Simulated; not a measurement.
## Trial structures of Si2SnSe2: starts and ends

All numbers below come from DFT PBE, scalar-relativistic, plane waves, PAW. Settings: cutoff 420 eV, Γ-centred meshes spaced at most about 0.3 Å⁻¹, and about 0.25 Å⁻¹ or finer for metals (2π included), Gaussian smearing. No spin polarisation in the final relaxations.

Each guess was relaxed in cell and atoms at zero pressure, within the symmetry of its start. These are static total energies at zero pressure. Coordination counts Se atoms around Si and Sn (those within 1.25 times the shortest such distance or 1.15 times the sum of covalent radii; a plus sign parts nearer from farther groups; the shortest distance is added where it is long for a bond).

```tsv
guess	made from	start group	V start (Å³/atom)	end group	V end (Å³/atom)	coordination at the end	gap on mesh (eV)	E over the lowest end (meV/atom)
1	random cell	P4/mmm	24.1	P4/mmm	43.8	Si 4 from 3.8 Å, Sn 2	0	1301
2	random cell	P4mm	16.0	P4mm	28.6	Si 1, Sn 4 from 3.1 Å	0	582
3	EuIn2P2 type	P6_3/mmc	24.0	?	?	?	?	?
4	random cell	P4/mmm	26.8	P4/mmm	24.8	Si 1+4, Sn 4	0	640
5	CdN2Cl2 type	Cmmm	30.4	Cmmm	25.5	Si 4 from 2.8 Å, Sn 4	0	378
6	YbMn2As2 type	P-3m1	25.5	P-3m1	25.8	Si 1, Sn 6	0.12	0
```

Guess 3 as it starts:

```cif
data_structure
_symmetry_space_group_name_H-M 'P 1'
_symmetry_Int_Tables_number 1
_cell_length_a 4.0073
_cell_length_b 4.0073
_cell_length_c 17.2691
_cell_angle_alpha 90.000
_cell_angle_beta 90.000
_cell_angle_gamma 120.000
_cell_volume 240.16
loop_
_atom_site_label
_atom_site_type_symbol
_atom_site_fract_x
_atom_site_fract_y
_atom_site_fract_z
_atom_site_occupancy
Si1 Si 0.66667 0.33333 0.17155 1
Si2 Si 0.33333 0.66667 0.67155 1
Si3 Si 0.66667 0.33333 0.32845 1
Si4 Si 0.33333 0.66667 0.82845 1
Sn1 Sn 0.00000 0.00000 0.00000 1
Sn2 Sn 0.00000 0.00000 0.50000 1
Se1 Se 0.33333 0.66667 0.10706 1
Se2 Se 0.66667 0.33333 0.60706 1
Se3 Se 0.33333 0.66667 0.39294 1
Se4 Se 0.66667 0.33333 0.89294 1
```

Task: Fill in the missing row: what does this guess relax into, and where does it rank?

Result: It ends in space group P6_3/mmc (No. 194), with a = 3.483 Å, c = 24.803 Å, 26.1 Å³/atom and no gap. It lies 0.34 eV/atom over the lowest end, above guess 6 and below guess 5. Counting Se atoms around Si and Sn, this end has Si 3, Sn 6 from 3.4 Å and the lowest (guess 6) has Si 1, Sn 6. The lowest (guess 6) holds Si–Si nets (shortest 2.45 Å); in this end the shortest Si–Si distance is 3.48 Å.

```cif
data_structure
_symmetry_space_group_name_H-M 'P6_3/mmc'
_symmetry_Int_Tables_number 194
_cell_length_a 3.4828
_cell_length_b 3.4828
_cell_length_c 24.8033
_cell_angle_alpha 90.000
_cell_angle_beta 90.000
_cell_angle_gamma 120.000
_cell_volume 260.56
loop_
_atom_site_label
_atom_site_type_symbol
_atom_site_symmetry_multiplicity
_atom_site_Wyckoff_symbol
_atom_site_fract_x
_atom_site_fract_y
_atom_site_fract_z
_atom_site_occupancy
Si1 Si 4 f 0.66667 0.33333 0.17142 1
Sn1 Sn 2 a 0.00000 0.00000 0.00000 1
Se1 Se 4 f 0.33333 0.66667 0.11218 1
```

Formation energies are uncorrected and refer to the elements' standard structures at the same level. The references include grey tin.

Task: Is the lowest end bound against the elements?

Result: Yes: its formation energy is −0.166 eV/atom. It lies below the elements, which doesn't yet make it stable against other compounds or structures.

No dispersion correction is applied, so the spacing and binding between layers, chains or molecules are poorly described (P6_3/mmc), and this can change margins and order among such cells. Kohn–Sham gaps at this level usually fall short of measured ones. The reference form of Se is held partly by dispersion forces, which this level lacks. Cells relaxed within their symmetry can be saddle points. A lower structure may well exist outside this small set. Some structure types and database cells were kept out of the candidates from the start, so a known form may be missing.

Run times: 6 of the runs behind this (PBE cell relaxation; inputs of 5 to 10 atoms) took 45 s to 6.2 min of wall time each (median 69 s), on one thread of Intel Xeon Platinum 8488C (Sapphire Rapids). Launch command: `dft run input.yaml --threads 1 --pin off --max-ram 2560MiB --backend cpu --events-out ev --progress --plain --runs-dir out`. The hosts were shared with other jobs. The program was a development build.
